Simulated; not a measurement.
## Structure optimisation: lead, bcc

The calculation used DFT, revPBE, plane waves (420 eV) with PAW, scalar-relativistic. The PAW files were generated under PBE, with cores re-solved for the functional.

k-point mesh 11×11×11, Fermi-Dirac smearing 0.1 eV, no spin polarisation. Cell and atoms relax.

Starting structure:

```xyz
1
Lattice="-1.9646 1.9646 1.9646 1.9646 -1.9646 1.9646 1.9646 1.9646 -1.9646" Properties=species:S:1:pos:R:3 pbc="T T T"
Pb    0.0000    0.0000    0.0000
```

Question: What cell does the relaxation end in?

Answer: Im-3m with a = 4.035 Å; 32.84 Å³ per atom against 30.33 at the start (8.3 %).

Question: How much energy does the relaxation gain?

Answer: 25.0 meV per atom.

Path of the relaxation (the plane waves are chosen anew near the end, which can shift the energy a little):

```json
{"step": "0", "E − E(final) (meV/atom)": "24.96", "V (Å³/atom)": "30.331", "P (GPa)": "3.42", "max force (eV/Å)": "0.000"}
{"step": "1", "E − E(final) (meV/atom)": "0.37", "V (Å³/atom)": "32.715", "P (GPa)": "0.15", "max force (eV/Å)": "0.000"}
{"step": "2", "E − E(final) (meV/atom)": "0.32", "V (Å³/atom)": "32.837", "P (GPa)": "0.02", "max force (eV/Å)": "0.000"}
{"step": "3", "E − E(final) (meV/atom)": "0.00", "V (Å³/atom)": "32.837", "P (GPa)": "0.02", "max force (eV/Å)": "0.000"}
```

Time and hardware: the revPBE relaxation behind this took 2.6 s on 2 threads of Arm Neoverse V1. The host was shared, and the program was a development build.
